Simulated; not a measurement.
**Structures of NaP₃: which is lowest?**

Plane-wave DFT with scalar-relativistic PAW potentials, cutoff 420 eV, Γ-centred meshes chosen by cell and gap, Gaussian smearing with energies taken to zero width. Every cell was relaxed (cell and atoms) in a run of its own, within the symmetry of its start. Functional: PBE.

Relaxed structures (starts from databases or built by putting these elements on another compound's sites):
A. P6_3/mmc, 8 atoms in the computed cell, a = 4.674 Å, c = 7.996 Å; sites (symmetry × multiplicity) Na -6m2 × 2, P -6m2 × 2 + 3m. × 4; start: built
B. R-3c, 8 atoms in the computed cell, a = 6.211 Å, c = 17.623 Å; sites (symmetry × multiplicity) Na -3. × 6, P .2 × 18; start: built
C. Fm-3m, 4 atoms in the computed cell, a = 6.455 Å; sites (symmetry × multiplicity) Na m-3m × 4, P -43m × 8 + m-3m × 4; start: built

Question: Rank them by energy. Could pressure change the order?

Answer:
| structure | group | E − E(lowest) (meV/atom) | V (Å³/atom) | gap on mesh (eV) |
| --- | --- | --- | --- | --- |
| B | R-3c | 0.0 | 24.53 | 0.00 |
| C | Fm-3m | 408 | 16.81 | 0.00 |
| A | P6_3/mmc | 444 | 18.91 | 0.00 |

B is lowest, 408 meV/atom under C. C is denser by 7.72 Å³/atom, so pressure favours it: ΔE/ΔV, with ΔE in eV and 1 eV/Å³ = 160.2 GPa, gives about 8 GPa for equal enthalpy if both cells were rigid, a rough figure since the two compress differently. Other structures may lie lower than all of these, and vibrations aren't counted.

Run times: 3 timed runs behind this (PBE cell relaxation; inputs of 4 to 8 atoms) needed 7.7 to 69 s of wall time each, on one thread of Intel Xeon 6975P-C (Granite Rapids). Launch command: `dft run input.yaml --threads 1 --pin off --max-ram 2560MiB --backend cpu --events-out ev --progress --plain --runs-dir out`. The hosts were shared, and the program was a development build.
